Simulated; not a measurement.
Free-standing sheet of InAsCl2 (a trial structure of the chair type):

```xyz
4
Lattice="4.4464 0.0000 0.0000 -2.2232 3.8507 0.0000 0.0000 0.0000 34.8400" Properties=species:S:1:pos:R:3 pbc="T T F"
In    0.0000    2.5671   16.4088
As    2.2232    1.2836   15.6328
Cl    0.0000    2.5671   18.7524
Cl    2.2232    1.2836   13.4360
```

Theory: DFT PBE+D3(BJ), scalar-relativistic, plane waves, PAW. Settings: cutoff 420 eV, Γ-centred mesh 9×9×1 on the computed 4-atom cell, Gaussian smearing of 0.02 eV; no spin polarisation. No periodic images along c.

Without a field its gap is 0.61 eV.

(1) An external electric field is applied along +c with the atoms held. How do the gap, the energy and the largest force respond?

Gaps are read on the k points sampled, so a band crossing between them can be missed.

## Answers

(1)
```tsv
field (V/Å)	gap	ΔE (meV/cell)	largest force (eV/Å)
-0.20	0.59 eV	-36.1	0.095
+0.10	0.61 eV	9.9	0.043
+0.20	0.62 eV	14.3	0.089
+0.35	0.62 eV	10.6	0.156
```

Time and hardware: 5 timed runs behind this (PBE+D3(BJ) single point; inputs of 4 atoms) needed 21 s to 1.9 min of wall time each (median 22 s), on one thread (processor not recorded). The program was a development build.
